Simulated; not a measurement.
# Al: a closer look at a trial structure

Aim: for this structure of Al, see whether it has a gap, which orbitals make up the states near it and how charge is shared and repeat the electronic structure at other levels of theory.

Computed with an electronic-structure code (DFT PBE, scalar-relativistic, plane waves, PAW, unless a step names another level, unless a step's input says otherwise).

## Step 1: The structure to begin with

Symmetry: I4/mmm, No. 139, tetragonal system. Conventional cell: a = 2.861 Å, b = 2.861 Å, c = 4.029 Å, α = 90.00°, β = 90.00°, γ = 90.00°. Al (site symmetry 4/mmm) has 12 Al at 2.85 to 2.86 Å in its first shell of neighbours.

Structure file:

```xyz
1
Lattice="2.0251 -2.0205 -0.0415 2.0251 2.0205 -0.0415 -1.9810 0.0000 2.0554" Properties=species:S:1:pos:R:3 pbc="T T T"
Al    1.0346    0.0000    0.9862
```

It is the end of an earlier relaxation with the same method, from a database cell with other species swapped in; it is a trial structure. At a tolerance of 0.05 Å it has space group Fm-3m (No. 225); it has 16.49 Å³/atom, an uncorrected energy of +0.00 eV/atom over the standard state.

## Step 2: Static run: bands, density of states and charges

The input, input.yaml:

```yaml
crystal:
  lattice:
    - [2.0250610877, -2.0205327723, -0.0415201213]
    - [2.0250610877, 2.0205327723, -0.0415201213]
    - [-1.9809591664, 0.0, 2.0553903195]
  atoms:
    - { symbol: Al, position: [0.5, 0.5, 0.5] }
basis:
  ecutwfc: 420
kpoints:
  mp_grid: { grid: [24, 24, 26] }
  band_path:
    path:
      - [[0.0, 0.0, 0.0], [0.5, 0.5, -0.5], [0.75275768, 0.24724232, -0.5]]
      - [[0.24724232, -0.24724232, -0.5], [0.0, 0.0, -0.5], [0.0, 0.0, 0.0], [0.5, -0.5, 0.0]]
      - [[0.5, 0.0, -0.5], [0.0, 0.0, 0.0], [0.0, -0.5, 0.0]]
    npoints: 14
hamiltonian:
  xc: pbe
scf:
  occupations: { method: gaussian, width: 0.1 }
  n_extra_bands: 6
output:
  forces: true
  stress: true
  eigenvalues: true
  populations: true
  dos: { projected: true, de: 0.02, nscf_kmesh: { grid: [29, 29, 32] } }
  bader: true
  write_density: true
  write_potential: true
  elf: true
  volumetric_format: npy
```

Command:

```
$ dft run input.yaml --threads 1 --pin off --max-ram 2560MiB --backend cpu --events-out ev --progress --plain --runs-dir out
```

The log of the run (excerpt; [...] marks lines left out):

```text
Warning: RAYON_NUM_THREADS=1 ignored (pool sized by the plan → 1); use --threads N
scf.n_extra_bands = 6 over 2 filled bands (N_el = 3.0): the run solves 8 bands
[...]
Pseudopotentials: kind: paw
Pseudopotential: Al, paw, valence charge 3, recommended cutoff 420 eV (normal), Al.paw
Functional definition: PBE
[...]
Crystal: 1 atoms, lattice volume = 16.488 Å³
Basis set: ecut = 420 eV, 331 PW (Γ), exchange–correlation on 40×40×40 points (8 copies of the dense FFT grid, shifted against one another)
Bands: 8, of which v1, the nominal top of the filled ones, is band 2 counted from 1 (1 counted from 0)
Symmetry: 4 space group operations
Space group: C2/m (ITA 12), of the structure as read, at distance tolerance 2.5e-5 Å
k-points: 3914 of 14976
[...]
SCF iter   1: F=—  HF=-537.503107 eV  |F-HF|=—  |Δ(HF+E_count)|=         —  Δρ=4.65e-4  dr2=1.01e-5  ethr=1.77e-3  ⟨swp⟩=4.6  Hψ=240089  notcnv=0  defer=136
[...]
SCF iter   6: F=-537.503157 eV  HF=-537.503157 eV  |F-HF|=2.39e-12  |Δ(HF+E_count)|=  4.20e-11  Δρ=2.05e-7  dr2=8.33e-12  ethr=5.51e-12  ⟨swp⟩=5.5  Hψ=133687  notcnv=0
[...]
NSCF: frozen V_eff on 101 k-points
NSCF: frozen V_eff on 6975 k-points
SCF converged after 6 iterations
Free energy (F): -537.503157 eV
[...]
E sigma→0 (E₀):  -537.502143 eV
Entropy (-TS):   -0.002028 eV (-2.028 meV/atom)
Fermi energy:    7.968078 eV
[...]
--- Forces (eV/Å), atoms counted from 1 ---
  atom   1  Al     0.00000000     0.00000000     0.00000000
[...]
--- Stress (GPa, compression-positive) ---
       -0.008217      -0.000000      -0.002533
       -0.000000       0.006284      -0.000000
       -0.002533      -0.000000      -0.016044
  P = ⅓ Tr σ = -0.0060 GPa (-0.060 kbar)
--- Band table (eV; the first three rows and the last of 3914) ---
  k-point 0: bands = ["-3.1804", "20.4420", "20.4759", "20.5160", "22.0516", "22.0777", "22.1027", "24.4594"]
[...]
--- Löwdin populations: 1 site ---
  site symbol       q [e]
     0     Al      2.9562
  spilling = 0.014602 (of n_electrons = 3.000000)
--- Bader charges: 1 site ---
  site symbol  charge [e]  shift [e]
     0     Al      0.0000     0.0000
  estimated error of the sums over rays = 1.7e-7 e
```

It took 2.6 min on 1 thread of Intel Xeon at 2.50GHz (Skylake/Cascade Lake), shared host; peak memory 1.1 GiB.

Per atom:

| atom | Löwdin electrons | Bader charge (e) | Bader volume (Å³) |
| --- | --- | --- | --- |
| Al1 | 2.96 | +0.00 | 16.5 |

From bands.tsv, the levels nearest the Fermi level at the path's corners, in eV from the Fermi level:

```tsv
point	band 1	band 2	band 3	band 4	band 5
Γ	-11.15	12.47	12.51	12.55	14.08
A	-2.98	-1.68	5.24	5.62	5.64
I2	-0.87	-0.85	0.15	1.10	15.57
I	-0.87	-0.85	0.15	1.10	15.57
M2	-2.90	-1.56	5.17	5.52	5.54
Γ	-11.15	12.47	12.51	12.55	14.08
Y	-2.94	-1.62	5.21	5.56	5.62
L2	-4.60	-4.39	11.31	11.34	11.42
Γ	-11.15	12.47	12.51	12.55	14.08
V2	-4.61	-4.41	11.32	11.36	11.43
```

Counts of states by energy window (eV from the Fermi level), total and by projection:

```
from  to  total  Al 3s  Al 3p
  -8  -7   0.23   0.07   0.15
  -7  -6   0.26   0.08   0.18
  -6  -5   0.29   0.09   0.20
  -5  -4   0.32   0.09   0.23
  -4  -3   0.35   0.10   0.24
  -3  -2   0.37   0.10   0.27
  -2  -1   0.36   0.10   0.25
  -1   0   0.39   0.11   0.26
   0   1   0.42   0.13   0.26
   1   2   0.43   0.13   0.27
   2   3   0.46   0.13   0.28
   3   4   0.48   0.12   0.29
   4   5   0.51   0.11   0.32
   5   6   0.57   0.10   0.38
```

The maps below are laid out on this run's own conventional cell (a, b, c = 2.861, 2.861, 4.029 Å).

Density in a lattice plane of the grid's cell (edges 2.86 and 4.03 Å, at 0.250 of the third edge), which holds Al.

Values in e/Å³, 12 rows by 8 columns:
```
0.17 0.16 0.16 0.16 0.17 0.19 0.19 0.19
0.16 0.13 0.12 0.13 0.16 0.19 0.20 0.19
0.15 0.13 0.11 0.13 0.15 0.19 0.20 0.19
0.16 0.13 0.12 0.13 0.16 0.19 0.20 0.19
0.17 0.16 0.16 0.16 0.17 0.19 0.19 0.19
0.20 0.20 0.20 0.20 0.20 0.19 0.19 0.19
0.22 0.18 0.15 0.18 0.22 0.20 0.19 0.20
0.19 0.10 0.08 0.10 0.19 0.21 0.20 0.21
0.17 0.08 0.06 0.08 0.17 0.21 0.20 0.21
0.19 0.10 0.08 0.10 0.19 0.21 0.20 0.21
0.22 0.18 0.15 0.18 0.22 0.20 0.19 0.20
0.20 0.20 0.20 0.20 0.20 0.19 0.19 0.19
```
Columns run along the first of these edges and rows up along the second, over one cell in 8 and 12 even steps from the bottom left corner. Atoms in the plane (fractional): Al at (0.25, 0.25).

ELF in the same plane.

Values, 12 rows by 8 columns:
```
0.50 0.43 0.40 0.44 0.50 0.57 0.59 0.57
0.43 0.31 0.26 0.31 0.43 0.55 0.60 0.55
0.40 0.26 0.21 0.26 0.40 0.55 0.61 0.55
0.43 0.31 0.26 0.31 0.43 0.55 0.60 0.55
0.50 0.44 0.40 0.43 0.50 0.57 0.59 0.57
0.60 0.56 0.50 0.56 0.60 0.59 0.58 0.59
0.62 0.35 0.19 0.36 0.62 0.62 0.59 0.62
0.44 0.05 0.08 0.05 0.44 0.63 0.60 0.63
0.32 0.05 0.32 0.05 0.32 0.63 0.61 0.63
0.44 0.05 0.08 0.05 0.44 0.63 0.60 0.63
0.62 0.36 0.19 0.35 0.62 0.62 0.59 0.62
0.60 0.56 0.50 0.56 0.60 0.59 0.58 0.59
```
Columns run along the first of these edges and rows up along the second, over one cell in 8 and 12 even steps from the bottom left corner. Atoms in the plane (fractional): Al at (0.25, 0.25).

Both are smooth fields of the valence electrons: close to the nuclei they are not physical.

The highest ELF values outside the cores: 0.64 beside Al, off the lines to its neighbours, 1.1 Å from Al; 0.64 on the Al–Al line, 1.1 Å from Al.

## Step 3: A run with other settings

The input, input.yaml:

```yaml
crystal:
  lattice:
    - [2.0250610877, -2.0205327723, -0.0415201213]
    - [2.0250610877, 2.0205327723, -0.0415201213]
    - [-1.9809591664, 0.0, 2.0553903195]
  atoms:
    - { symbol: Al, position: [0.5, 0.5, 0.5] }
basis:
  ecutwfc: 420
kpoints:
  mp_grid: { grid: [24, 24, 26] }
hamiltonian:
  xc: pbe
  hubbard: { sites: [{ species: Al, l: p, u_eff: 40.0 }] }
scf:
  occupations: { method: gaussian, width: 0.1 }
  max_iter: 80
output:
  forces: true
  eigenvalues: true
  stress: true
```

Command:

```
$ dft run input.yaml --threads 1 --pin off --max-ram 2560MiB --backend cpu --events-out ev --progress --plain --runs-dir out
```

The log of the run (excerpt; [...] marks lines left out):

```text
Warning: RAYON_NUM_THREADS=1 ignored (pool sized by the plan → 1); use --threads N
Al: projections on atomic orbitals take those of the free atom [Ne] 3s2 3p1, of charge +0.00 (hamiltonian.pseudopotentials.projection_atoms); the dataset's partial waves leave at most 3.3e-8 of an orbital's norm unspanned inside its sphere
[...]
Pseudopotentials: kind: paw
Pseudopotential: Al, paw, valence charge 3, recommended cutoff 420 eV (normal), Al.paw
Functional definition: PBE
[...]
Crystal: 1 atoms, lattice volume = 16.488 Å³
Basis set: ecut = 420 eV, 331 PW (Γ), exchange–correlation on 40×40×40 points (8 copies of the dense FFT grid, shifted against one another)
Bands: 6, of which v1, the nominal top of the filled ones, is band 2 counted from 1 (1 counted from 0)
Symmetry: 4 space group operations
Space group: C2/m (ITA 12), of the structure as read, at distance tolerance 2.5e-5 Å
k-points: 3914 of 14976
[...]
SCF iter   1: F=—  HF=-516.654660 eV  |F-HF|=—  |Δ(HF+E_count)|=         —  Δρ=1.05e-2  dr2=1.73e-2  ethr=5.96e-4  ⟨swp⟩=1.0  Hψ=257288  notcnv=0
[...]
SCF iter   6: F=-518.645047 eV  HF=-518.645047 eV  |F-HF|=4.85e-8  |Δ(HF+E_count)|=   2.91e-6  Δρ=5.37e-6  dr2=2.33e-9  ethr=3.33e-9  ⟨swp⟩=8.3  Hψ=145853  notcnv=0
[...]
SCF converged after 6 iterations
Free energy (F): -518.645047 eV
[...]
E sigma→0 (E₀):  -518.643224 eV
Entropy (-TS):   -0.003647 eV (-3.647 meV/atom)
Fermi energy:    17.478373 eV
[...]
--- Forces (eV/Å), atoms counted from 1 ---
  atom   1  Al     0.00000000     0.00000000     0.00000000
[...]
--- Stress (GPa, compression-positive) ---
      146.086320       0.000000       0.010270
        0.000000     145.320896       0.000000
        0.010270       0.000000     145.119280
  P = ⅓ Tr σ = 145.5088 GPa (1455.088 kbar)
--- Band table (eV; the first three rows and the last of 3914) ---
  k-point 0: bands = ["-3.1512", "20.5072", "20.5376", "20.5750", "24.4341", "27.1337"]
[...]
Occupation matrices written to <dir>
```

It took 86 s on 1 thread of Intel Xeon at 2.50GHz (Skylake/Cascade Lake), shared host; peak memory 0.89 GiB.

## Step 4: Checking the result

This run ends as converged, with warnings (filled band counts differ across k points). It gives a pressure of 146 GPa, far from the sound run.

The suspect setting: hamiltonian.hubbard.sites is [{species: Al, l: p, u_eff: 40.0}]. A U of this value distorts the shell's occupations and the levels near the Fermi energy.

To undo it: delete hamiltonian.hubbard.sites.

| run | ending | energy change | pressure (GPa) | gap (eV) | force (eV/Å) | cycles | time |
| --- | --- | --- | --- | --- | --- | --- | --- |
| step 2 | converged | 0 | 0.0 | 0.00 | 0.00 | 6 | 2.6 min |
| altered | converged | +18.86 eV/atom (Hubbard term changed: no physical gain or loss) | 145.5 | 0.00 | 0.00 | 6 | 86 s |

Changing the Hubbard U moves the energy by +18.86 eV/atom, and the pressure goes from 0.0 to 145.5 GPa. The U term adds an energy of its own, so the shift says nothing about which run is better.

## Step 5: Level of theory: PBEsol

Edit input.yaml of step 2 so:

```diff
@@ -18,3 +18,3 @@
 hamiltonian:
-  xc: pbe
+  xc: pbesol
 scf:
```

Command:

```
$ dft run input.yaml --threads 1 --pin off --max-ram 2560MiB --backend cpu --events-out ev --progress --plain --runs-dir out
```

The log of the run (excerpt; [...] marks lines left out):

```text
Warning: RAYON_NUM_THREADS=1 ignored (pool sized by the plan → 1); use --threads N
scf.n_extra_bands = 6 over 2 filled bands (N_el = 3.0): the run solves 8 bands
[...]
Pseudopotentials: kind: paw
Pseudopotential: Al, paw, valence charge 3, recommended cutoff 420 eV (normal), Al.paw
Functional definition: PBEsol
[...]
Crystal: 1 atoms, lattice volume = 16.488 Å³
Basis set: ecut = 420 eV, 331 PW (Γ), exchange–correlation on 40×40×40 points (8 copies of the dense FFT grid, shifted against one another)
Bands: 8, of which v1, the nominal top of the filled ones, is band 2 counted from 1 (1 counted from 0)
Symmetry: 4 space group operations
Space group: C2/m (ITA 12), of the structure as read, at distance tolerance 2.5e-5 Å
k-points: 3914 of 14976
[...]
SCF iter   1: F=—  HF=-524.547454 eV  |F-HF|=—  |Δ(HF+E_count)|=         —  Δρ=6.81e-4  dr2=3.17e-5  ethr=1.77e-3  ⟨swp⟩=4.7  Hψ=242431  notcnv=0  defer=110
[...]
NSCF: frozen V_eff on 101 k-points
NSCF: frozen V_eff on 6975 k-points
SCF converged after 6 iterations
Free energy (F): -524.547482 eV
[...]
E sigma→0 (E₀):  -524.546465 eV
Entropy (-TS):   -0.002034 eV (-2.034 meV/atom)
Fermi energy:    7.906697 eV
[...]
--- Forces (eV/Å), atoms counted from 1 ---
  atom   1  Al     0.00000000     0.00000000    -0.00000000
[...]
--- Stress (GPa, compression-positive) ---
       -1.522732      -0.000000      -0.004130
       -0.000000      -1.506530      -0.000000
       -0.004130      -0.000000      -1.522908
  P = ⅓ Tr σ = -1.5174 GPa (-15.174 kbar)
--- Band table (eV; the first three rows and the last of 3914) ---
  k-point 0: bands = ["-3.2352", "20.3735", "20.4073", "20.4471", "21.9510", "21.9769", "22.0018", "24.4273"]
[...]
--- Löwdin populations: 1 site ---
  site symbol       q [e]
     0     Al      2.9562
  spilling = 0.014586 (of n_electrons = 3.000000)
--- Bader charges: 1 site ---
  site symbol  charge [e]  shift [e]
     0     Al      0.0000     0.0000
  estimated error of the sums over rays = 1.7e-7 e
```

Run time: 2.1 min. Hardware: 1 thread of Intel Xeon at 2.50GHz (Skylake/Cascade Lake), shared host; peak memory 1.1 GiB.

By site:

| atom | Löwdin electrons | Bader charge (e) | Bader volume (Å³) |
| --- | --- | --- | --- |
| Al1 | 2.96 | +0.00 | 16.5 |

bands.tsv at the labelled points (eV, zero at the Fermi level; the bands nearest the Fermi level):

```tsv
point	band 1	band 2	band 3	band 4	band 5
Γ	-11.14	12.47	12.50	12.54	14.04
A	-2.97	-1.68	5.25	5.61	5.63
I2	-0.86	-0.85	0.14	1.09	15.55
I	-0.86	-0.85	0.14	1.09	15.55
M2	-2.89	-1.57	5.18	5.51	5.53
Γ	-11.14	12.47	12.50	12.54	14.04
Y	-2.93	-1.63	5.22	5.55	5.61
L2	-4.60	-4.38	11.30	11.31	11.41
Γ	-11.14	12.47	12.50	12.54	14.04
V2	-4.61	-4.40	11.31	11.33	11.42
```

States per cell in windows of 1 eV, from dos.tsv and pdos.tsv (zero at the Fermi level):

```csv
from,to,total,Al 3s,Al 3p
-8,-7,0.23,0.07,0.15
-7,-6,0.26,0.08,0.18
-6,-5,0.29,0.09,0.20
-5,-4,0.32,0.09,0.23
-4,-3,0.35,0.10,0.24
-3,-2,0.37,0.10,0.27
-2,-1,0.36,0.10,0.25
-1,0,0.39,0.11,0.26
0,1,0.42,0.13,0.26
1,2,0.43,0.13,0.27
2,3,0.46,0.13,0.28
3,4,0.48,0.12,0.29
4,5,0.51,0.11,0.32
5,6,0.57,0.10,0.38
```

The maps below are laid out on this run's own conventional cell (a, b, c = 2.861, 2.861, 4.029 Å).

Density in a lattice plane of the grid's cell (edges 2.86 and 4.03 Å, at 0.250 of the third edge), which holds Al.

Ten even steps from ' ' (0.07 e/Å³) to '@' (0.22 e/Å³):
```
####################%%%%%%%%%%%%%%##
******++++++++******####%%%%%%%%####
**++++========++++**####%%%%%%%%####
**++==--------==++****##%%%%%%%%##**
++====--------====++**##%%%%%%%%##**
**++==--------==++****##%%%%%%%%##**
**++++========++++**####%%%%%%%%####
******++++++++******####%%%%%%%%####
######################%%%%%%%%%%%%%%
%%@@@@%%%%%%%%@@@@%%%%%%%%%%%%%%%%%%
@@@@@@%%####%%@@@@@@@@%%%%%%%%%%%%@@
@@%%##++====++##%%@@@@@@%%%%%%%%@@@@
%%**==::....::==**%%@@@@@@%%%%@@@@@@
##==..        ..==##@@@@@@@@@@@@@@@@
##--..        ..--##@@@@@@@@@@@@@@@@
##==..        ..==##@@@@@@@@@@@@@@@@
%%**==::....::==**%%@@@@@@%%%%@@@@@@
@@%%##++====++##%%@@@@@@%%%%%%%%@@@@
@@@@@@%%####%%@@@@@@@@%%%%%%%%%%%%@@
%%@@@@%%%%%%%%@@@@%%%%%%%%%%%%%%%%%%
```
Columns run along the first of these edges and rows up along the second, over one cell in 18 and 20 even steps from the bottom left corner. Atoms in the plane (fractional): Al at (0.25, 0.25).

ELF in the same plane.

Ten even steps from ' ' (0.05) to '@' (0.64):
```
%%%%############%%%%%%%%%%@@@@%%%%%%
##****++++++++****##%%%%%%@@@@%%%%%%
**++============++**##%%%%@@@@%%%%##
**++==--------==++**##%%%%@@@@%%%%##
**==----::::----==**##%%%%@@@@%%%%##
**++==--------==++**##%%%%@@@@%%%%##
**++============++**##%%%%@@@@%%%%##
##****++++++++****##%%%%%%@@@@%%%%%%
%%%%############%%%%%%%%%%@@@@%%%%%%
@@@@%%%%####%%%%@@@@@@@@@@@@@@@@@@@@
@@@@##**++++**##@@@@@@@@@@@@@@@@@@@@
@@##==::....::==##@@@@@@@@@@@@@@@@@@
##--..        ..--##@@@@@@@@@@@@@@@@
++..    ....    ..++%%@@@@@@@@@@@@%%
==    ..----..    ==%%@@@@@@@@@@@@%%
++..    ....    ..++%%@@@@@@@@@@@@%%
##--..        ..--##@@@@@@@@@@@@@@@@
@@##==::....::==##@@@@@@@@@@@@@@@@@@
@@@@##**++++**##@@@@@@@@@@@@@@@@@@@@
@@@@%%%%####%%%%@@@@@@@@@@@@@@@@@@@@
```
Columns run along the first of these edges and rows up along the second, over one cell in 18 and 20 even steps from the bottom left corner. Atoms in the plane (fractional): Al at (0.25, 0.25).

Both are smooth fields of the valence electrons: close to the nuclei they are not physical.

Outside the cores ELF peaks at 0.64 beside Al, off the lines to its neighbours, 1.1 Å from Al; 0.64 on the Al–Al line, 1.1 Å from Al.

## Step 6: The levels side by side

| level | gap (eV) | pressure (GPa) | CPU time | against the first |
| --- | --- | --- | --- | --- |
| PBE | 0.00 | 0.0 | 2.5 min | × 1 |
| PBEsol | 0.00 | -1.5 | 2.1 min | × 0.82 |

All at the geometry relaxed with the first.

## Step 7: Summary of results

```
                          quantity                 value
                               gap          none (metal)
         states at the Fermi level  0.40 per eV per cell
                     Bader charges            Al +0.00 e
                      gap (PBEsol)          none (metal)
states at the Fermi level (PBEsol)  0.40 per eV per cell
            Bader charges (PBEsol)            Al +0.00 e
```

**Reading.** Bands cross the Fermi level: a metal at this level of theory. Of the projected weight within 0.25 eV of the Fermi level, the largest part is Al 3p (66 %) and Al 3s (34 %). All levels find a metal. At this fixed cell PBEsol gives -1.5 GPa, so it would relax to a smaller volume.
